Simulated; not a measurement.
Method: DFT PBE, scalar-relativistic, plane waves, PAW. All cells share a 420 eV cutoff and Γ-centred k meshes spaced about 0.3 Å⁻¹ or finer (0.25 for metals, 2π included). Collinear spin where magnetic atoms keep a moment.

Temperature and zero-point effects are left out.

Two relaxed structures of Zr4VSe:

A. (no moments)

```
Zr V Se
1.0
     6.41684    0.00000    0.00000
     0.00000    6.41684    0.00000
     0.00000    0.00000    6.03507
Zr V Se
8 2 2
Cartesian
  1.0384 4.3112 0.0000
  2.1056 1.0384 0.0000
  5.3785 4.3112 3.0175
  1.0384 2.1056 3.0175
  5.3785 2.1056 0.0000
  4.3112 1.0384 3.0175
  2.1056 5.3785 3.0175
  4.3112 5.3785 0.0000
  0.0000 0.0000 4.5263
  0.0000 0.0000 1.5088
  3.2084 3.2084 4.5263
  3.2084 3.2084 1.5088
```

B. (ferromagnetic moments up to 1.6 μB)

```
Zr V Se
1.0
     3.49292    0.00000    0.00000
     0.00000    3.49292    0.00000
     0.00000    0.00000   10.00195
Zr V Se
4 1 1
Direct
  0.50000 0.50000 0.84463
  0.50000 0.50000 0.15537
  0.00000 0.00000 0.65516
  0.00000 0.00000 0.34484
  0.00000 0.00000 0.00000
  0.50000 0.50000 0.50000
```

Task: Which form is favoured at zero pressure, and by what margin per atom?

Result: A is lower, by 96 meV/atom. A has space group P4/mcc (No. 124), 20.7 Å³/atom and no gap on its mesh; B has space group P4/mmm (No. 123), 20.3 Å³/atom and no gap. Counting V or Zr atoms around Se (for each partner element, those within 1.25 times its shortest distance or 1.15 times the sum of covalent radii, where it is the nearest in units of that sum or under 1.3; a plus sign parts groups by distance over the sum of covalent radii), A has Se 8 and B has Se 8+2. Their magnetic states differ too. In A, Zr is surrounded by 2 V at 2.79 Å, 2 Se at 2.86 Å, 1 Zr at 3.03 Å, 6 Zr at 3.32–3.44 Å and 4 Zr at 3.66–3.74 Å; around V lie 8 Zr at 2.79 Å and 2 V at 3.02 Å; around Se lie 8 Zr at 2.86 Å and 2 Se at 3.02 Å. In B, around Zr on its first site lie 4 V at 2.92 Å, 5 Zr at 3.11 Å, 1 Se at 3.45 Å and 4 Zr at 3.49 Å; V is surrounded by 8 Zr at 2.92 Å, 2 Zr at 3.45 Å and 4 V at 3.49 Å; Se is surrounded by 8 Zr at 2.92 Å, 2 Zr at 3.45 Å and 4 Se at 3.49 Å; 1 more site not described. Both come from trial cells of a structure search.

No Hubbard U is applied to the 3d shell of V. The magnetic state reached may not be the lowest. Trial moments fell under 0.15 μB along the way in P4/mcc; another start might hold them. With atoms moved at random, A came back. B had no clear such test and can be a saddle point. Some structure types and database cells were kept out of the candidates from the start, so a known form may be missing.

Wall time of the runs, where recorded: PBE cell relaxation (3 runs, 6 to 12 atoms), 2.1 to 4.3 min each on one thread; PBE phonon run, 29 min on 3 threads. They ran on Intel Xeon 6975P-C (Granite Rapids). Launch command of the longest: `dft run input.yaml --threads 3 --pin off --max-ram 7680MiB --backend cpu --events-out ev --progress --plain --runs-dir out`. This isn't a like-for-like benchmark. The hosts were shared with other jobs. The program was a development build.
